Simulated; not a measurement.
## Strain and the gap of Cs3Sb (BiF3 type)

Cs3Sb (BiF3 type), relaxed with r2SCAN in a plane-wave code. Space group Fm-3m (No. 225), cubic; conventional cell a = 9.215 Å, 48.90 Å³ an atom. Cs is surrounded by 4 Cs at 3.99 Å and 4 Sb at 3.99 Å; Cs is surrounded by 8 Cs at 3.99 Å; Sb is surrounded by 8 Cs at 3.99 Å.

The axes x, y and z are those of this cell:
```yaml
crystal:
  lattice:
    - [0.00000, 4.60729, 4.60729]
    - [4.60729, 0.00000, 4.60729]
    - [4.60729, 4.60729, 0.00000]
  atoms:
    - { symbol: Cs, position: [0.25000, 0.25000, 0.25000] }
    - { symbol: Cs, position: [0.75000, 0.75000, 0.75000] }
    - { symbol: Cs, position: [0.50000, 0.50000, 0.50000] }
    - { symbol: Sb, position: [0.00000, 0.00000, 0.00000] }
```

Unstrained: The PBE gap is indirect, 0.752 eV (X to Γ), below the direct gap of 1.147 eV at Γ. The r2SCAN gap is indirect, 1.282 eV (X to Γ), below the direct gap of 1.512 eV at X. With HSE06 the valence top lies at X and the conduction bottom at Γ, 1.317 eV higher; the smallest vertical gap, at Γ, is 1.727 eV. Meshes: PBE 6×6×6, r2SCAN 6×6×6, HSE06 4×4×4. Strains are changes of length per length. After each strain the atoms were relaxed again with r2SCAN within the symmetry that the strain leaves, so tilts or polar shifts that break it weren't tested; points keep the names that they have in the unstrained zone. Spin-unpolarised throughout. Whether this structure exists isn't addressed.

Changes of the least gap in eV (an overlap counts as a negative gap):
```
                                                       strain  volume change (%)  space group     PBE  r2SCAN   HSE06  energy rise, r2SCAN (meV/atom)
                           biaxial +0.85 % in x and y, z held               +1.7       I4/mmm  -0.063  -0.073  -0.072                             0.4
epitaxial -2.51 % in the xy plane, free normal strain +4.12 %               -1.0       I4/mmm  -0.074  -0.179       –                             1.4
```

Biaxial +0.85 % in x and y, z held. HSE06: the gap goes from 1.317 to 1.245 eV (-0.072 eV). Stress change with r2SCAN, compression positive: xx -0.20, yy -0.20, zz -0.18 GPa.

Epitaxial -2.51 % in the xy plane, free normal strain +4.12 %. r2SCAN: the gap goes from 1.282 to 1.103 eV (-0.179 eV). Stress change with r2SCAN, compression positive: xx +0.19, yy +0.19, zz +0.01 GPa.

Spin-orbit coupling is left out, which matters wherever the heavy atoms make up the band edges.

The meshes of the hybrids are coarse, so their gaps aren't converged to the digits shown.

Wall time of the runs with 4 atoms in the input: PBE single point (3 runs), 0.82 to 3.5 s each; r2SCAN single point (3 runs), 1.7 to 7.4 s each; HSE06 single point (2 runs), 47 s to 2.2 min each. They ran on 4 threads of AMD EPYC 9R45 (Zen 5), where recorded. Launch command of the longest: `dft run input.yaml --threads 4 --pin off --max-ram 3686MiB --backend cpu --events-out ev --progress --plain --runs-dir out`. The times give a sense of scale, and aren't a controlled comparison. Some hosts were shared, so the times are rough. The program was a development build.
